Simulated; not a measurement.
# CdO: a single-point run

The task is a single-point run on CdO. The structure is shown as the input types it. The cell is built on a prototype (CsCl type) and needn't be the phase found in nature.

Program: an electronic-structure code. Level of theory: density functional or hybrid calculation with the settings of its input, plane waves (as first typed). These are calculated values, not measurements.

2 further runs of the same task are left out: 2 that didn't finish.

### Step 1. The starting structure

The structure is cubic, space group Pm-3m (No. 221). Conventional cell: a = 2.889 Å, b = 2.889 Å, c = 2.889 Å, α = 90.00°, β = 90.00°, γ = 90.00°. Cd (site symmetry m-3m) is surrounded by 8 O at 2.50 Å. O (site symmetry m-3m) is surrounded by 8 Cd at 2.50 Å.

Coordinates:

```
CELL_PARAMETERS angstrom
2.88857 0.00000 0.00000
0.00000 2.88857 0.00000
0.00000 0.00000 2.88857
ATOMIC_POSITIONS crystal
Cd 0.00000 0.00000 0.00000
O 0.50000 0.50000 0.50000
```

### Step 2. The run

Input file input.yaml:

```yaml
crystal:
  lattice:
    - [2.8885738821, 0.0, 0.0]
    - [0.0, 2.8885738821, 0.0]
    - [0.0, 0.0, 2.8885738821]
  atoms:
    - { symbol: Cd, position: [0.0, 0.0, 0.0] }
    - { symbol: O, position: [0.5, 0.5, 0.5] }
kpoints:
  mp_grid: { grid: [6, 6, 6] }
hamiltonian:
  xc: r2scan
scf:
  occupations: { method: methfessel_paxton, width: 4 }
  n_extra_bands: 4
output:
  forces: true
  stress: true
  eigenvalues: true
```

The run is started by

```bash
$ dft run input.yaml --threads 4 --pin off --max-ram 3686MiB --backend cpu --events-out ev --progress --plain --runs-dir out
```

**Question.** How will this run end, and is anything wrong with its input?

The run converged and reported no error. Convergence says nothing about whether the input makes sense.

The suspect setting: scf.occupations.method is methfessel_paxton; scf.occupations.width is 4. A smearing this wide moves electrons out of filled levels into empty ones.

Run again and compare: set scf.occupations.method to fermi_dirac and scf.occupations.width to 0.02.

Of two timed runs behind this (inputs of 2 atoms), the shorter needed 1.8 s of wall time and the longer 1.9 s, on 4 threads (processor not recorded). Among them: r2SCAN single point, 1.9 s. The program was a development build.
